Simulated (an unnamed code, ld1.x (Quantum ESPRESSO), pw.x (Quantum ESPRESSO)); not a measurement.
**Equation-of-state test of one PAW potential (N (Z = 7))**

ld1.x (Quantum ESPRESSO) 7.5 input, shortened:

```
&input
   title='N', zed=7., rel=1, dft='PBE', iswitch=3,
   config='[He] 2s1 2p4 3d-2'
 /
 &inputp
   pseudotype=3, lpaw=.true., tm=.true., lloc=-1, rcloc=1.50,
   nlcc=.true., new_core_ps=.true., rcore=0.35,
   which_augfun='BESSEL', rmatch_augfun=0.45
 /
6
2S  1  0   1.00   0.00  0.60  0.75  0.0
2S  1  0   0.00  -0.80  0.60  0.75  0.0
2P  2  1   4.00   0.00  1.60  2.15  0.0
2P  2  1   0.00   2.10  1.60  2.15  0.0
3D  3  2  -2.00   0.20  1.35  1.65  0.0
3D  3  2  -2.00   0.90  1.35  1.65  0.0
 &test
   configts(1)='2s1 2p4'
 /
```

Crystal test: diamond N in pw.x 7.5, no spin, 11³ k-points, Fermi–Dirac smearing 0.01 Ry, cutoffs 100/800 Ry. The lattice is a test structure that the element need not adopt, and mesh and smearing are coarse. Spin polarisation is left out.

pw.x input:

```
&control
  calculation='scf', prefix='x', pseudo_dir='./', outdir='./tmp', tstress=.true., disk_io='none'
/
&system
  ibrav=0, nat=2, ntyp=1, ecutwfc=100, ecutrho=800, nbnd=12,
  occupations='smearing', smearing='fd', degauss=0.01
/
&electrons
  conv_thr=1e-09, mixing_beta=0.4, electron_maxstep=70
/
ATOMIC_SPECIES
N 1.0 N.UPF
CELL_PARAMETERS angstrom
  0.00000000 2.09628974 2.09628974
  2.09628974 0.00000000 2.09628974
  2.09628974 2.09628974 0.00000000
ATOMIC_POSITIONS crystal
N 0.0000 0.0000 0.0000
N 0.2500 0.2500 0.2500
K_POINTS automatic
11 11 11 0 0 0
```

```bash
pw.x < N.scf.in > N.scf.out
```

Task: How does the run end?

Result: Failed: no self-consistency to 1e-9 Ry within 70 iterations. The largest radius (2.15 bohr) exceeds half the bond length (1.72 bohr), so the spheres overlap, which is one possible source of error among others. The log shows:

```
     Exchange-correlation= SLA  PW   PBX  PBC
     number of k points=    56  Fermi-Dirac smearing, width (Ry)=  0.0100
     iteration #  1     ecut=   100.00 Ry     beta= 0.40
     total energy              =     -56.02610163 Ry
     estimated scf accuracy    <       0.73459131 Ry
     iteration #  2     ecut=   100.00 Ry     beta= 0.40
     negative rho (up, down):  2.807E-03 0.000E+00
     total energy              =     -55.95140196 Ry
     estimated scf accuracy    <       0.24228651 Ry
     iteration #  3     ecut=   100.00 Ry     beta= 0.40
     negative rho (up, down):  4.555E-02 0.000E+00
     total energy              =     -55.88120188 Ry
     estimated scf accuracy    <       0.02998491 Ry
     iteration #  4     ecut=   100.00 Ry     beta= 0.40
     negative rho (up, down):  9.117E-02 0.000E+00
     total energy              =     -55.84993290 Ry
     estimated scf accuracy    <       0.00287962 Ry
     [... 62 iterations left out ...]
     iteration # 67     ecut=   100.00 Ry     beta= 0.40
     c_bands:  2 eigenvalues not converged
     c_bands:  2 eigenvalues not converged
     negative rho (up, down):  2.398E+00 0.000E+00
     total energy              =     -56.43013518 Ry
     estimated scf accuracy    <       6.34472740 Ry
     iteration # 68     ecut=   100.00 Ry     beta= 0.40
     negative rho (up, down):  9.647E-01 0.000E+00
     total energy              =     -56.34925890 Ry
     estimated scf accuracy    <       0.59576042 Ry
     iteration # 69     ecut=   100.00 Ry     beta= 0.40
     negative rho (up, down):  2.777E-01 0.000E+00
     total energy              =     -55.69886299 Ry
     estimated scf accuracy    <       0.91796337 Ry
     iteration # 70     ecut=   100.00 Ry     beta= 0.40
     negative rho (up, down):  5.791E-01 0.000E+00
     total energy              =     -56.02003946 Ry
     estimated scf accuracy    <       1.37057375 Ry
     convergence NOT achieved after  70 iterations: stopping
     Message from routine punch:
     Nothing written, as per user request (disk_io='none')
```
